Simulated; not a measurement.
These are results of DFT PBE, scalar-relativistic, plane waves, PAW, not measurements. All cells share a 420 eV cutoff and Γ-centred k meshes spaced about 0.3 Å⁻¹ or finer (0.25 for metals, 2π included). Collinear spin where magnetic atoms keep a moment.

These are static total energies at zero pressure.

Compare these two cells of ScTiF5, each relaxed at this level.

1. (ferromagnetic moments up to 1.1 μB)

```
CELL_PARAMETERS angstrom
3.49510 0.00000 0.00000
0.00000 3.49510 0.00000
0.00000 0.00000 5.98468
ATOMIC_POSITIONS crystal
Sc 0.50000 0.50000 0.00000
Ti 0.00000 0.00000 0.50000
F 0.00000 0.50000 0.29057
F 0.00000 0.50000 0.70943
F 0.50000 0.00000 0.29057
F 0.50000 0.00000 0.70943
F 0.00000 0.00000 0.00000
```

2. (ferromagnetic moments up to 1.0 μB)

```
CELL_PARAMETERS angstrom
-1.91659 3.35902 4.04605
1.91659 -3.35902 4.04605
1.91659 3.35902 -4.04605
ATOMIC_POSITIONS crystal
Sc 0.50000 0.50000 0.00000
Ti 0.00000 0.00000 0.00000
F 0.74615 0.74615 0.00000
F 0.00000 0.50000 0.50000
F 0.25385 0.25385 0.00000
F 0.31547 0.00000 0.31547
F 0.68453 0.00000 0.68453
```

**Question.** Which is lower in energy, and by how much?

**Answer.** Cell 2 is lower, by 225 meV/atom. Cell 1 has space group P4/mmm (No. 123), 10.4 Å³/atom and no gap on its mesh; cell 2 has space group Immm (No. 71), 14.9 Å³/atom and no gap. Counting F atoms around Sc and Ti (those within 1.25 times the shortest such distance or 1.15 times the sum of covalent radii, 1.27 where that leaves under three; a plus sign parts nearer from farther groups), cell 1 has Sc 12, Ti 8 and cell 2 has Sc 2+4, Ti 6. The lower one is the more open, so pressure narrows the difference. Both come from trial cells of a structure search, whose lowest cell (C2/c, 14.8 Å³/atom) lies 39 meV/atom below the lower of the two.

In such compounds of Ti a zero gap at this level may well be an artefact, since no Hubbard U is applied. The magnetic state reached may not be the lowest. Cells relaxed within their symmetry can be saddle points. Some candidate types were left out of the draw beforehand, so a known form may be missing.

Run times: 3 of the runs behind this (PBE cell relaxation; inputs of 7 to 14 atoms) took 84 s to 18 min of wall time each, on one thread of Intel Xeon 6975P-C (Granite Rapids). Launch command: `dft run input.yaml --threads 1 --pin off --max-ram 2560MiB --backend cpu --events-out ev --progress --plain --runs-dir out`. The hosts were shared with other jobs. The program was a development build.
